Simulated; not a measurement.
BeZn₂Te₃, before and after

The guess for BeZn₂Te₃ was proposed by analogy with related compounds (I-4m2, No. 119). Its size is a guess.

start.cif

```cif
data_structure
_symmetry_space_group_name_H-M 'I-4m2'
_symmetry_Int_Tables_number 119
_cell_length_a 4.1700
_cell_length_b 4.1700
_cell_length_c 17.7000
_cell_angle_alpha 90.000
_cell_angle_beta 90.000
_cell_angle_gamma 90.000
_cell_volume 307.78
loop_
_atom_site_label
_atom_site_type_symbol
_atom_site_symmetry_multiplicity
_atom_site_Wyckoff_symbol
_atom_site_fract_x
_atom_site_fract_y
_atom_site_fract_z
_atom_site_occupancy
Be1 Be 2 a 0.00000 0.00000 0.00000 1
Zn1 Zn 4 e 0.50000 0.50000 0.16667 1
Te1 Te 2 d 0.50000 0.00000 0.25000 1
Te2 Te 4 f 0.00000 0.50000 0.08333 1
```

All numbers below come from DFT PBE, scalar-relativistic, plane waves, PAW. Cutoff 420 eV, Gaussian smearing, Γ-centred meshes. Cell and atoms relax first on a coarse mesh, the cell is then made exact in the group found at 0.06 to 0.08 Å, and last on a converged mesh; the steps can't lower the symmetry of their start. No spin polarisation.

end.cif

```cif
data_structure
_symmetry_space_group_name_H-M 'I-4m2'
_symmetry_Int_Tables_number 119
_cell_length_a 4.2359
_cell_length_b 4.2359
_cell_length_c 18.1492
_cell_angle_alpha 90.000
_cell_angle_beta 90.000
_cell_angle_gamma 90.000
_cell_volume 325.64
loop_
_atom_site_label
_atom_site_type_symbol
_atom_site_symmetry_multiplicity
_atom_site_Wyckoff_symbol
_atom_site_fract_x
_atom_site_fract_y
_atom_site_fract_z
_atom_site_occupancy
Be1 Be 2 a 0.00000 0.00000 0.00000 1
Zn1 Zn 4 e 0.50000 0.50000 0.16221 1
Te1 Te 2 d 0.50000 0.00000 0.25000 1
Te2 Te 4 f 0.00000 0.50000 0.07368 1
```

The symmetry stays I-4m2 (No. 119). The volume per atom grows by 5.8 %, from 25.6 to 27.1 Å³. The shortest distance goes from 2.55 Å (Be–Te and Zn–Te) to 2.50 Å (Be–Te).

```json
{
 "Volume per atom": "27.14 Å³",
 "Density": "5.33 g/cm³",
 "Energy over the elements": "−0.412 eV/atom",
 "Gap on the 10×10×10 mesh of the 6-atom cell": "1.68 eV"
}
```

The zero of energy is the elements' standard structures at the same level; no fitted shifts are applied. It lies below the elements, which doesn't yet make it stable against other compounds or structures.

The last run used Gaussian smearing of 0.02 eV. These runs have no spin–orbit coupling, which can matter for Te. Kohn–Sham gaps at this level usually fall short of measured ones. The missing spin–orbit coupling can work the other way here. The reference form of Te is held partly by dispersion forces, which this level lacks. Symmetry constrained the relaxation, so the result can be a saddle point.

Of two of the runs behind this (PBE cell relaxation; inputs of 6 atoms), the shorter took 87 s of wall time and the longer 7.7 min, on one thread of Intel Xeon at 2.5 GHz (Skylake/Cascade Lake). Launch command: `dft run input.yaml --threads 1 --pin off --max-ram 2560MiB --backend cpu --events-out ev --progress --plain --runs-dir out`. The hosts were shared, and the program was a development build.
